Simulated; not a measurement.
The calculation used DFT PBE, scalar-relativistic, plane waves, PAW. Settings: cutoff 420 eV, Γ-centred meshes spaced at most about 0.3 Å⁻¹, and about 0.25 Å⁻¹ or finer for metals (2π included), Gaussian smearing. No spin polarisation.

All energies are static (0 K, no zero-point motion).

Question: Order these relaxed structures of Al3B2P by energy, lowest first, with the energy over the lowest of them.
1. Space group P6/mmm (No. 191), hexagonal, a = 6.106 Å, c = 2.598 Å. Al has 4 B at 2.19 Å; B has 6 Al at 2.19 Å and 2 B at 2.60 Å; around P lie 2 P at 2.60 Å.
2. Space group P-6m2 (No. 187), hexagonal, a = 4.331 Å, c = 5.370 Å. Al on its first site has 3 Al at 2.50 Å, 6 B at 2.63 Å and 2 P at 2.68 Å; Al on its second site is surrounded by 3 P at 2.50 Å, 2 Al at 2.68 Å and 6 B at 3.12 Å; around B lie 1 B at 1.63 Å, 6 Al at 2.63 Å, 3 P at 3.12 Å and 3 Al at 3.12 Å; around P lie 3 Al at 2.50 Å, 2 Al at 2.68 Å and 6 B at 3.12 Å; 1 more site not described.
3. Space group P-3m1 (No. 164), trigonal, a = 3.351 Å, c = 8.001 Å. Al on a site of symmetry 3m is surrounded by 3 B at 2.25 Å and 3 P at 2.57 Å; Al on a site of symmetry -3m has 6 B at 2.26 Å; B has 6 Al at 2.25–2.26 Å; around P lie 6 Al at 2.57 Å.
4. Space group Cmmm (No. 65), orthorhombic, a = 7.716 Å, b = 8.715 Å, c = 3.637 Å. Al on a site of symmetry m2m is surrounded by 2 B at 2.04 Å, 2 P at 2.36 Å and 2 Al at 2.85–3.01 Å; Al on a site of symmetry mmm is surrounded by 2 Al at 2.85 Å and 4 B at 2.91 Å; B has 2 Al at 2.04 Å and 2 Al at 2.91 Å; P is surrounded by 4 Al at 2.36 Å.
5. Space group P6/mmm (No. 191), hexagonal, a = 5.403 Å, c = 5.063 Å. Al is surrounded by 2 P at 2.70 Å, 4 Al at 2.70 Å and 4 B at 3.23 Å; B has 1 B at 1.54 Å, 1 P at 1.76 Å and 6 Al at 3.23 Å; around P lie 2 B at 1.76 Å and 6 Al at 2.70 Å.

Answer: 3 (0 meV/atom), 1 (188 meV/atom), 2 (591 meV/atom), 5 (639 meV/atom), 4 (755 meV/atom). Counting B or P atoms around Al (for each partner element, those within 1.25 times its shortest distance or 1.15 times the sum of covalent radii, where it is the nearest in units of that sum or under 1.3; the shortest distance is added where it exceeds 1.18 times the sum of covalent radii; a slash parts the counts of unlike sites): cell 3 has Al 6; cell 1 has Al 4; cell 2 has Al 3/6 from 2.6 Å/8; cell 5 has Al 2 from 2.7 Å; cell 4 has Al 4/4 from 2.9 Å. Cell 2 holds B–B pairs (shortest 1.63 Å); cell 5 holds B–B pairs (shortest 1.54 Å) (bonds between like non-metal atoms; other contacts aren't counted). All come from invented guesses. Even the lowest of the cells shown lies +0.30 eV/atom against the elements.

Cells relaxed within their symmetry can be saddle points. Some candidate types were left out of the draw beforehand, so a known form may be missing.
